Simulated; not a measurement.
Method: DFT PBE, scalar-relativistic, plane waves, PAW. Cutoff 420 eV, Γ-centred meshes of about 0.25 Å⁻¹ or finer for metals and 0.3 Å⁻¹ for insulators (2π included), Gaussian smearing. No spin polarisation.

These are static total energies at zero pressure.

Two relaxed structures of GaAs2:

A.

```
Ga As
1.0
     2.01333    1.16239   10.81656
    -2.01333    1.16239   10.81656
     0.00000   -2.32479   10.81656
Ga As
2 4
Cartesian
  0.0000 0.0000 23.8396
  0.0000 0.0000 8.6100
  0.0000 0.0000 26.4691
  0.0000 0.0000 12.3128
  0.0000 0.0000 5.9806
  0.0000 0.0000 20.1368
```

B.

```
Ga As
1.0
     6.32391    0.00000    0.00000
     0.00000    6.32391    0.00000
     0.00000    0.00000    6.32391
Ga As
4 8
Direct
  0.00000 0.50000 0.50000
  0.50000 0.00000 0.50000
  0.50000 0.50000 0.00000
  0.00000 0.00000 0.00000
  0.89066 0.10934 0.60934
  0.10934 0.89066 0.39066
  0.10934 0.60934 0.89066
  0.89066 0.39066 0.10934
  0.60934 0.89066 0.10934
  0.39066 0.10934 0.89066
  0.60934 0.60934 0.60934
  0.39066 0.39066 0.39066
```

Question: Which form is favoured at zero pressure, and by what margin per atom?

Answer: A is lower, by 11 meV/atom. A has space group R-3m (No. 166), 25.3 Å³/atom and no gap on its mesh; B has the pyrite type, space group Pa-3 (No. 205), 21.1 Å³/atom and no gap. Counting As atoms around Ga (those within 1.25 times the shortest such distance or 1.15 times the sum of covalent radii, 1.27 where that leaves under three), A has Ga 4 and B has Ga 6. A holds As–As nets (shortest 2.59 Å); B holds As–As pairs (shortest 2.40 Å). In A, around Ga lie 3 As at 2.43 Å and 1 As at 2.63 Å; around As on its first site lie 3 As at 2.59 Å and 1 Ga at 2.63 Å; As on its second site has 3 Ga at 2.43 Å. In B, Ga is surrounded by 6 As at 2.66 Å; As is surrounded by 1 As at 2.40 Å and 3 Ga at 2.66 Å. Both come from trial cells of a structure search, whose lowest cell (P-3m1, 25.5 Å³/atom) lies 34 meV/atom below the lower of the two.

For metals, differences of a few meV/atom aren't resolved. No dispersion correction is applied, so the spacing and binding between layers, chains or molecules are poorly described (R-3m), and this can change margins and order among such cells. Cells relaxed within their symmetry can be saddle points. Some types were kept out of the candidates beforehand, so the set may lack a known form.

Cost: 3 of the runs behind this (PBE cell relaxation; inputs of 6 to 12 atoms) took 2.8 to 8.7 min of wall time each, on one thread of Intel Xeon Platinum 8488C (Sapphire Rapids). Launch command: `dft run input.yaml --threads 1 --pin off --max-ram 2560MiB --backend cpu --events-out ev --progress --plain --runs-dir out`. The hosts were shared, so the times are rough. The program was a development build.
